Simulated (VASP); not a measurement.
Zn2SnN2:

```
Zn Sn N
1.0
     3.55204    0.01435    0.00527
    -3.52718    6.00382   -0.01482
     0.00974   -0.01019    6.52147
Zn Sn N
4 2 4
Direct
  0.31557 0.33046 0.64143
  0.32125 0.84512 0.63342
  0.65972 0.17168 0.36497
  0.65936 0.66163 0.35710
  0.97711 0.99519 0.99329
  0.01312 0.49223 0.01259
  0.66375 0.16922 0.70478
  0.68339 0.67544 0.70850
  0.32934 0.32236 0.29306
  0.38059 0.83664 0.28513
```

The cell was built by a generator and needn't be a form met in nature.

* Program: VASP 6.6.1
* Task: relaxation of cell and atoms
* Functional: PBE
* Potentials or basis: VASP PAW PBE potentials, release 64 (Zn, Sn_d, N)
* Cutoff: 520 eV
* k mesh: 7 × 7 × 4
* Occupations: gaussian, width 0.15 eV
* Spin: no spin polarisation

At the start: pressure 0.4 GPa; volume 13.94 Å³/atom.

Problem. How do energy, volume and symmetry change on relaxing?

Solution. Over 101 steps the energy falls by 152.7 meV/atom and the volume is 15.44 Å³/atom (+10.7 %); space group P1 (No. 1, to 0.05 Å).

Step by step:
```tsv
step	energy change (eV)	largest force (eV/Å)	pressure (GPa)	volume (Å³)
1	0.0000	0.8880	0.39	139.40
4	-0.2043	0.1734	0.84	137.92
7	-0.2168	0.1596	-0.19	139.24
10	-0.2321	0.4490	0.13	139.08
13	-0.2474	0.3567	0.10	139.13
16	-0.2952	0.9198	2.38	139.16
19	-0.3394	0.6882	1.57	139.25
22	-0.3517	0.7322	1.67	139.73
25	-0.4719	0.5085	-0.10	142.11
28	-0.7025	0.6888	-0.14	143.79
31	-0.8409	0.6441	0.90	144.07
34	-0.9709	0.5170	-1.09	149.60
37	-1.1418	0.4206	-0.09	150.17
40	-1.2364	0.4231	0.17	150.81
43	-1.3525	0.3960	-0.33	154.12
46	-1.3885	0.2763	-0.19	154.96
49	-1.4366	0.1979	0.17	154.59
52	-1.4598	0.1619	0.02	155.40
55	-1.4703	0.0964	-0.02	155.65
58	-1.4717	0.1046	-0.07	155.72
61	-1.4807	0.0834	-0.02	155.80
64	-1.4818	0.1165	-0.36	156.09
67	-1.4827	0.2779	0.66	154.50
70	-1.4956	0.1614	-0.02	155.56
73	-1.4998	0.1995	-0.20	155.63
76	-1.5128	0.1588	-0.18	155.32
79	-1.5203	0.1059	0.03	154.76
82	-1.5207	0.1094	0.07	154.62
85	-1.5237	0.0837	-0.38	154.83
88	-1.5252	0.0552	0.15	154.26
91	-1.5252	0.0515	0.14	154.27
94	-1.5258	0.0567	-0.15	154.44
97	-1.5261	0.0642	0.22	154.10
100	-1.5267	0.0382	0.05	154.29
101	-1.5268	0.0234	-0.09	154.37
```

Final structure:
```
Zn Sn N
1.0
     3.43563   -0.11040   -0.01980
    -3.63481    5.84187   -0.09549
    -0.01340   -0.14754    7.85138
Zn Sn N
4 2 4
Cartesian
  0.2390 1.7160 5.2492
  -1.5778 4.6392 5.2133
  1.9273 0.6911 3.0581
  0.1122 3.6217 3.0260
  3.1168 -0.0352 0.4693
  1.3012 2.8823 0.4369
  1.9151 0.7435 4.9767
  0.0985 3.6652 4.9467
  -0.5437 2.0983 1.7450
  -2.3739 5.0141 1.6908
```

Run time: the PBE cell relaxation behind this (10 atoms in its input) took 27 min of wall time on 8 MPI ranks of Intel Xeon Platinum 8559C (Emerald Rapids). Launch command: `mpirun -np 8 vasp_std > vasp.out`. The host was shared with other jobs.
